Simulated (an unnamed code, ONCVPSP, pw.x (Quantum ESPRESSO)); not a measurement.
# Equation-of-state test of one ONCV potential (molybdenum (Mo))

* Element: Mo
* Generator: ONCVPSP 4.0.1.1 (patched build)
* Type: optimised norm-conserving Vanderbilt (ONCV)
* Functional: PBE
* Relativity: scalar-relativistic
* Frozen core: [Ar] 3d10
* Valence charge: 14
* Reference configuration: 4s2 4p6 4d4.5 (charge +1.5)
* Partial waves: 4s: rc 1.90 bohr, ncon 4, nbas 9, qcut 6.4 1/bohr, 1 projector; 4p: rc 1.70 bohr, ncon 4, nbas 8, qcut 9.2 1/bohr, 2 projectors, debl 1.3 Ha; 4d: rc 1.70 bohr, ncon 4, nbas 9, qcut 8 1/bohr, local
* Local potential: the d channel
* Core correction: Teter function fitted to the true core (icmod 2), fcfact 0.65

In the p channel the program set the typed energies aside and used -1.865, 0.250 Ha.

Atomic tests: cutoffs needed: 22 Ha and 29 Ha (the cutoffs (Ha) at which the residual kinetic energy of the hardest occupied pseudo-wave falls to 1 and 0.1 mHa per electron); ghost test: no bound ghost flagged; no localised positive-energy state flagged; largest excitation error: +1007 meV (all-electron minus pseudo) for 4s2 4p5 4d5 5s1, out of 4 test configurations.

Crystal test: bcc Mo in pw.x 7.5, no spin, 15³ k-points, Fermi–Dirac smearing 0.01 Ry, cutoffs 70/280 Ry. The reference is all-electron LAPW (unnamed code) with the same functional, mesh and smearing; V0 and B0 come from Birch–Murnaghan fits to the pressures at five volumes. Errors are pseudo minus all-electron; Δ is the rms difference of the E(V) curves that follow from these fits, minima aligned, over ±6 % about the mean V0. Mesh and smearing are coarse, so the numbers serve the comparison and aren't converged zero-temperature values; the lattice is a test structure that the element need not adopt.

All-electron: a0 = 3.162 Å (V0 = 15.80 Å³/atom), B0 = 259.2 GPa.

Question: How far does the potential miss the all-electron equation of state?

Answer: mean pressure error (GPa): -4.36; a0 (Å): 3.144; a0 error (%): -0.56; B0 error (%): +3.7; Δ (meV/atom): 15.1. This is a poor potential for the solid.

| V (Å³/atom) | P all-electron (GPa) | P pseudo (GPa) |
| --- | --- | --- |
| 15.012 | 14.82 | 9.99 |
| 15.407 | 6.93 | 2.34 |
| 15.802 | -0.00 | -4.35 |
| 16.197 | -6.08 | -10.20 |
| 16.592 | -11.41 | -15.31 |

Question: At the middle volume, how do free energy and pressure move when the wave cutoff is lowered (ecutrho kept at four times it)?

Answer:

| cutoff (Ry) | shift of F (meV/atom) | shift of P (GPa) |
| --- | --- | --- |
| 32 | +1219.7 | -31.90 |
| 42 | +308.1 | -13.52 |
| 56 | +23.9 | -1.81 |

The run at the middle volume (120 k-points, 11 iterations) took about 48 s on one core of a shared host (Neoverse-N1, 64 threads, 124 GiB, load 58).
